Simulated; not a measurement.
**YbAs: levels along high-symmetry lines**

```
Yb As
1.0
     0.00000    2.90331    2.90331
     2.90331    0.00000    2.90331
     2.90331    2.90331    0.00000
Yb As
1 1
Direct
  0.00000 0.00000 0.00000
  0.50000 0.50000 0.50000
```

Atom numbers follow the list: Yb1, As2.

The structure comes from a relaxation in the same program, started in the rocksalt type, and has space group Fm-3m. Whether it is a known phase or the ground state wasn't checked.

Semilocal functionals without a Hubbard term describe localised f shells poorly; where the shell is localised, the real material differs.

Computed with DFT, PBE, all-electron LAPW, Dirac equation with spin-orbit coupling.

The runs use a Γ-centred 10×10×10 k mesh, Fermi–Dirac smearing of 0.05 eV, basis error target 0.25 meV/atom, no spin polarisation.

Points in fractions of the reciprocal vectors of this cell: Γ (0, 0, 0), X (0.5, 0, 0.5), U (0.625, 0.25, 0.625), K (0.375, 0.375, 0.75), L (0.5, 0.5, 0.5), W (0.5, 0.25, 0.75). The path joins them by straight lines in the order Γ–X–U–K–Γ–L–W–X; legs that retrace an earlier one aren't tabulated. Energies are in eV from the Fermi level.

Problem. Metal or insulator at this level of theory?

Solution. No gap opens: metallic or semimetallic.

Problem. Tabulate bands 57 to 63, counted from the lowest band of the run, along the path.

Solution. 
```tsv
k (1/Å)	point	band 57	band 58	band 59	band 60	band 61	band 62	band 63
0.00	Γ	-0.23	-0.23	1.20	1.20	1.49	1.49	1.49
0.22		-0.23	-0.23	0.28	0.28	0.92	0.92	1.06
0.43		-0.23	-0.23	-0.17	-0.17	0.51	0.51	0.58
0.65		-0.24	-0.24	-0.24	-0.24	0.33	0.33	0.33
0.87		-0.25	-0.25	-0.24	-0.24	0.26	0.26	0.28
1.08	X	-0.26	-0.26	-0.25	-0.25	0.26	0.26	0.27
1.16		-0.26	-0.26	-0.25	-0.25	0.07	0.07	0.24
1.24		-0.26	-0.26	-0.25	-0.25	-0.12	-0.12	0.18
1.31		-0.26	-0.26	-0.25	-0.25	-0.19	-0.19	0.09
1.39		-0.26	-0.26	-0.25	-0.25	-0.20	-0.20	0.00
1.46	U	-0.26	-0.26	-0.25	-0.25	-0.21	-0.21	-0.08
1.60		-0.26	-0.26	-0.25	-0.25	-0.22	-0.22	-0.13
1.73		-0.26	-0.26	-0.25	-0.25	-0.23	-0.23	-0.16
1.86		-0.26	-0.26	-0.25	-0.25	-0.23	-0.23	-0.16
1.99		-0.26	-0.26	-0.25	-0.25	-0.22	-0.22	-0.13
2.13	K	-0.26	-0.26	-0.25	-0.25	-0.21	-0.21	-0.08
2.36		-0.26	-0.26	-0.24	-0.24	-0.22	-0.22	-0.17
2.59		-0.25	-0.25	-0.24	-0.24	-0.18	-0.18	-0.17
2.82		-0.23	-0.23	-0.16	-0.16	0.00	0.00	0.10
3.05		-0.23	-0.23	0.30	0.30	0.72	0.72	0.88
3.27	Γ	-0.23	-0.23	1.20	1.20	1.49	1.49	1.49
3.46		-0.23	-0.23	0.53	0.53	0.90	0.90	1.00
3.65		-0.23	-0.23	-0.11	-0.11	0.28	0.28	0.28
3.84		-0.23	-0.23	-0.21	-0.21	-0.14	-0.14	-0.10
4.02		-0.25	-0.25	-0.24	-0.24	-0.23	-0.23	-0.20
4.21	L	-0.27	-0.27	-0.25	-0.25	-0.24	-0.24	-0.21
4.37		-0.27	-0.27	-0.25	-0.25	-0.24	-0.24	-0.21
4.52		-0.27	-0.27	-0.25	-0.25	-0.23	-0.23	-0.19
4.67		-0.26	-0.26	-0.25	-0.25	-0.23	-0.23	-0.17
4.82		-0.26	-0.26	-0.25	-0.25	-0.23	-0.23	-0.16
4.98	W	-0.26	-0.26	-0.25	-0.25	-0.23	-0.23	-0.17
5.09		-0.26	-0.26	-0.25	-0.25	-0.22	-0.22	-0.16
5.19		-0.26	-0.26	-0.25	-0.25	-0.20	-0.20	-0.12
5.30		-0.26	-0.26	-0.25	-0.25	-0.17	-0.17	-0.03
5.41		-0.26	-0.26	-0.25	-0.25	0.00	0.00	0.15
5.52	X	-0.26	-0.26	-0.25	-0.25	0.26	0.26	0.27
```

Time and hardware: the run behind this (2 atoms in its input) needed 7.2 min of wall time on one thread (processor not recorded). The program was a development build.
